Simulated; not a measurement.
A plane-wave DFT run (scalar-relativistic PAW potentials unless the input names others): input and command.

```yaml
crystal:
  lattice:
    - [0.0, 3.2298882447, 3.2298882447]
    - [3.2298882447, 0.0, 3.2298882447]
    - [3.2298882447, 3.2298882447, 0.0]
  atoms:
    - { symbol: Ag, position: [0.5, 0.5, 0.5] }
    - { symbol: Ag, position: [0.25, 0.25, 0.25] }
    - { symbol: Ag, position: [0.75, 0.75, 0.75] }
    - { symbol: Os, position: [0.0, 0.0, 0.0] }
basis:
  ecutwfc: 420
kpoints:
  mp_grid: { grid: [12, 12, 12] }
hamiltonian:
  xc: pbesol
scf:
  occupations: { method: gaussian, width: 0.1 }
output:
  forces: true
  eigenvalues: true
  stress: true
relax:
  adjacent_minimum: "off"
  f_tol: 0.01
  max_steps: 80
  cell: { stress_tol: 0.05 }
```

```bash
dft run input.yaml --threads 1 --pin off --max-ram 2560MiB --backend cpu --events-out ev --progress --plain --runs-dir out
```

Abridged log:
```
Pseudopotentials: kind: paw
Pseudopotential: Ag, paw, valence charge 19, recommended cutoff 420 eV (normal)
Pseudopotential: Os, paw, valence charge 16, recommended cutoff 420 eV (normal)
Functional definition: PBEsol
Crystal: 4 atoms, lattice volume = 67.390 Å³
Basis set: ecut = 420 eV, 1363 PW (Γ), exchange–correlation on 64×64×64 points (8 copies of the dense FFT grid, shifted against one another)
Bands: 44, of which v1, the nominal top of the filled ones, is band 37 counted from 1 (36 counted from 0)
Symmetry: 48 space group operations
Space group: Fm-3m (ITA 225), of the structure as read, at distance tolerance 4.1e-5 Å
k-points: 72 of 1728
Initial density: superposition of atomic densities (neutral atoms: chi_scale 0, normalization atom), corrected by the library's trained network
Initial wavefunctions: pseudopotential atomic-orbital guess
Functional: x = pbesol(κ = 0.804, μ = 0.12345679), c = pbesol(β = 0.046)
SCF iter   1: F=—  HF=-33814.215974 eV  |F-HF|=—  |Δ(HF+E_count)|=         —  Δρ=7.62e-3  dr2=3.33e-2  ethr=1.77e-3  ⟨swp⟩=5.4  Hψ=9813  notcnv=0  defer=9
SCF iter   2: F=—  HF=-33814.209864 eV  |F-HF|=—  |Δ(HF+E_count)|=   6.11e-3  Δρ=3.15e-3  dr2=6.92e-3  ethr=4.56e-5  ⟨swp⟩=2.1  Hψ=5547  notcnv=0  defer=21
SCF iter   3: F=—  HF=-33814.208391 eV  |F-HF|=—  |Δ(HF+E_count)|=   1.47e-3  Δρ=8.56e-4  dr2=7.50e-4  ethr=9.48e-6  ⟨swp⟩=2.5  Hψ=4364  notcnv=0  defer=21
SCF iter   4: F=—  HF=-33814.208280 eV  |F-HF|=—  |Δ(HF+E_count)|=   1.11e-4  Δρ=1.51e-4  dr2=2.71e-5  ethr=1.03e-6  ⟨swp⟩=1.8  Hψ=3160  notcnv=0  defer=22
SCF iter   5: F=—  HF=-33814.208273 eV  |F-HF|=—  |Δ(HF+E_count)|=   7.02e-6  Δρ=2.68e-5  dr2=3.75e-7  ethr=3.71e-8  ⟨swp⟩=2.1  Hψ=3689  notcnv=0  defer=22
SCF iter   6: F=-33814.208273 eV  HF=-33814.208273 eV  |F-HF|=8.84e-9  |Δ(HF+E_count)|=   4.40e-8  Δρ=6.27e-6  dr2=1.83e-8  ethr=1.37e-10  ⟨swp⟩=7.6  Hψ=12159  notcnv=0
SCF 1 converged in 6 iterations: F = -33814.208273 eV  dr2 = 1.83e-8
relax step   1: F+E_penalty+E_count = -33814.20827329 eV  Δ(F+E_penalty+E_count) = +0.000e0 eV  max|allowed force component| = 1.156e-17 eV/Å  Δτ_max = 0.0000 Å  P = -7.973 GPa  Ω = 67.390 Å³  (6 SCF iters, dr2 threshold 1.00e-7 eV, accepted)
Crystal: 4 atoms, lattice volume = 58.562 Å³
Basis set: ecut = 420 eV, 1139 PW (Γ), exchange–correlation on 64×64×64 points (8 copies of the dense FFT grid, shifted against one another)
Initial density: handed on by an earlier stage of this run
Initial wavefunctions: those handed on with the density
SCF iter   1: F=—  HF=-33814.146856 eV  |F-HF|=—  |Δ(HF+E_count)|=         —  Δρ=2.50e-2  dr2=6.38e-1  ethr=8.64e-4  ⟨swp⟩=1.0  Hψ=13448  notcnv=0
SCF iter   2: F=—  HF=-33814.064728 eV  |F-HF|=—  |Δ(HF+E_count)|=   8.21e-2  Δρ=1.18e-2  dr2=1.67e-1  ethr=8.64e-4  ⟨swp⟩=2.0  Hψ=3636  notcnv=0
   ...
SCF iter   5: F=-33814.304243 eV  HF=-33814.304243 eV  |F-HF|=2.28e-8  |Δ(HF+E_count)|=   1.16e-7  Δρ=8.43e-6  dr2=4.39e-8  ethr=1.18e-9  ⟨swp⟩=2.5  Hψ=5143  notcnv=0
SCF iter   6: F=-33814.304243 eV  HF=-33814.304243 eV  |F-HF|=2.79e-9  |Δ(HF+E_count)|=   5.85e-9  Δρ=1.92e-6  dr2=3.32e-9  ethr=6.01e-11  ⟨swp⟩=1.3  Hψ=9551  notcnv=0
SCF 4 converged in 6 iterations: F = -33814.304243 eV  dr2 = 3.32e-9
relax step   4: F+E_penalty+E_count = -33814.30424326 eV  Δ(F+E_penalty+E_count) = -3.490e-3 eV  max|allowed force component| = 1.261e-16 eV/Å  Δτ_max = 0.0000 Å  P = -0.025 GPa  Ω = 63.803 Å³  energy of the carried Pulay correction = +1.003e-3 eV  (6 SCF iters, dr2 threshold 4.00e-7 eV, accepted)
Basis set: ecut = 420 eV, 1243 PW (Γ), exchange–correlation on 60×60×60 points (8 copies of the dense FFT grid, shifted against one another)
Initial wavefunctions: pseudopotential atomic-orbital guess (no wavefunctions were taken with the density)
SCF iter   1: F=—  HF=-33814.303015 eV  |F-HF|=—  |Δ(HF+E_count)|=         —  Δρ=1.41e-4  dr2=2.20e-6  ethr=1.17e-8  ⟨swp⟩=3.0  Hψ=18083  notcnv=0
SCF iter   2: F=—  HF=-33814.303010 eV  |F-HF|=—  |Δ(HF+E_count)|=   5.30e-6  Δρ=7.09e-5  dr2=5.44e-7  ethr=3.02e-9  ⟨swp⟩=3.0  Hψ=6533  notcnv=0
SCF iter   3: F=—  HF=-33814.303010 eV  |F-HF|=—  |Δ(HF+E_count)|=   1.69e-7  Δρ=1.46e-5  dr2=3.78e-8  ethr=7.46e-10  ⟨swp⟩=3.0  Hψ=5792  notcnv=0
SCF iter   4: F=—  HF=-33814.303010 eV  |F-HF|=—  |Δ(HF+E_count)|=   6.49e-9  Δρ=8.27e-7  dr2=4.36e-10  ethr=5.18e-11  ⟨swp⟩=2.6  Hψ=5093  notcnv=0
SCF iter   5: F=-33814.303010 eV  HF=-33814.303010 eV  |F-HF|=1.46e-11  |Δ(HF+E_count)|=  8.00e-11  Δρ=1.22e-7  dr2=2.41e-11  ethr=1.00e-12  ⟨swp⟩=1.6  Hψ=4109  notcnv=0
SCF iter   6: F=-33814.303010 eV  HF=-33814.303010 eV  |F-HF|=7.28e-12  |Δ(HF+E_count)|=    0.00e0  Δρ=5.54e-8  dr2=2.42e-12  ethr=1.00e-12  ⟨swp⟩=2.8  Hψ=9489  notcnv=0
SCF 5 converged in 6 iterations: F = -33814.303010 eV  dr2 = 2.42e-12
SCF converged after 6 iterations
Free energy (F): -33814.303010 eV
Harris-Foulkes:  -33814.303010 eV  (|F-HF|=7.28e-12)
Internal energy: -33814.256857 eV  (E = F + TS)
E sigma→0 (E₀):  -33814.279934 eV
Entropy (-TS):   -0.046153 eV (-11.538 meV/atom)
Fermi energy:    19.185980 eV
--- Forces (eV/Å), atoms counted from 1 ---
  atom   1  Ag     0.00000000     0.00000000     0.00000000
  atom   2  Ag     0.00000000     0.00000000     0.00000000
  atom   3  Ag     0.00000000     0.00000000     0.00000000
  atom   4  Os     0.00000000     0.00000000     0.00000000
--- Stress (GPa, compression-positive) ---
       -0.007133       0.000000       0.000000
        0.000000      -0.007133       0.000000
        0.000000       0.000000      -0.007133
  P = ⅓ Tr σ = -0.0071 GPa (-0.071 kbar)
--- Relaxed structure (4 steps of the walk, 3 accepted, 1 SCFs on fresh bases) ---
  F+E_penalty+E_count = -33814.30301007 eV   max|allowed force component| = 1.411e-16 eV/Å   (the final SCF, on the basis selected at the relaxed cell)
  cell:  # Å, volume = 63.8032 Å³
    - [0.0, 3.17154449, 3.17154449]
    - [3.17154449, 0.0, 3.17154449]
    - [3.17154449, 3.17154449, 0.0]
  atoms:
    - { symbol: Ag, position: [0.5, 0.5, 0.5] }
    - { symbol: Ag, position: [0.25, 0.25, 0.25] }
    - { symbol: Ag, position: [0.75, 0.75, 0.75] }
    - { symbol: Os, position: [0.0, 0.0, 0.0] }
```

Apart from outputs and empty bands, the input differs from a reference run on usual settings in hamiltonian.xc: "pbe" → "pbesol". The reference, at the same start, ended its own course with a relaxed volume of 16.83 Å³/atom, pressure 0.00 GPa, largest force 0.000 eV/Å, no gap on the mesh. This run converged in 34 SCF iterations over all its steps (reference: 26) with a total energy on another zero, a relaxed volume of 15.95 Å³/atom, pressure -0.01 GPa, largest force 0.000 eV/Å, no gap on the mesh.

It took 53 s on 1 thread of Arm Neoverse V2, on a shared host, peak memory 0.45 GiB.